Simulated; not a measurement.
Equation of state of silver, simple cubic

All numbers below come from an electronic-structure code, DFT, PBEsol, plane waves (420 eV) with PAW, scalar-relativistic. The PAW files were generated under PBE, with cores re-solved for the functional.

The cell is scaled uniformly from the relaxed one, with fractional coordinates and shape fixed. Energies are extrapolated to zero smearing, pressures are those at the given smearing. Magnetic state: spin not included.

```
V (Å³/atom)  E − E₀ (meV/atom)  P (GPa)
     17.045              101.6    16.13
     17.819               40.9     9.29
     18.594                9.2     4.02
     19.369                0.0    -0.02
     20.144                7.9    -3.12
     20.918               29.0    -5.48
     21.693               60.0    -7.26
```

(1) Fit a third-order Birch-Murnaghan equation.

Results:

(1) V₀ = 19.36 Å³/atom, B₀ = 88 GPa, B₀′ = 5.6.

Timing: 7 timed runs behind this (PBEsol equation of state) took 0.76 to 1 s of wall time each (median 0.78 s), on 2 threads of Arm Neoverse V1. The hosts were shared, so the times are rough. The program was a development build.
